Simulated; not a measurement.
Notes on CoCl₂

```
Co Cl
1.0
     5.85349    0.00000    0.00000
     0.00000    5.85349    0.00000
     0.00000    0.00000    3.84780
Co Cl
2 4
Cartesian
  0.0000 0.0000 0.0000
  2.9267 2.9267 1.9239
  1.7795 1.7795 0.0000
  4.0740 4.0740 0.0000
  4.7062 1.1473 1.9239
  1.1473 4.7062 1.9239
```

The numbers come from plane-wave PAW DFT: PBE, with U = 4.63 eV and J = 0.83 eV on Co d (all-electron-ortho-atomic projectors), spin-orbit coupling, 420 eV, 4×4×5 Γ-centred k points, fermi-dirac occupations (width 0.014 eV). Nothing was relaxed.

The state carries no moments; the state need not be the lowest.

**Forces.** The largest is on Cl3 (and as large on other atoms): 0.28 eV/Å, components (0.20, 0.20, 0.00). It makes 180° with the line to a nearest neighbour, Co1 at 2.52 Å, pointing away from it.
**Stress.** The pressure is -7.7 GPa (compression positive), so with the atoms held at these fractions the cell would first shrink. The principal stresses -10.4, -6.4, -6.4 GPa differ, so its shape would change too.
**At the Fermi level.** It is a metal, with about 3.8 states/eV a cell as the mean within 0.25 eV of the Fermi level, mostly Co d (70 %) and Cl p (27 %).
**Charges.** Bader charges in e: Co +1.00, Cl -0.50. In the mean Co gives up most and Cl takes most.

Origin: a known structure type with other elements, at an estimated volume, so it need not be a known compound. Caveats: started without moments under time reversal, so no moment could form; the k mesh is coarse if the cell is a metal.

Cost: the run behind this (6 atoms in its input) needed 76 s (wall time) on 2 threads (processor not recorded). The program was a development build.
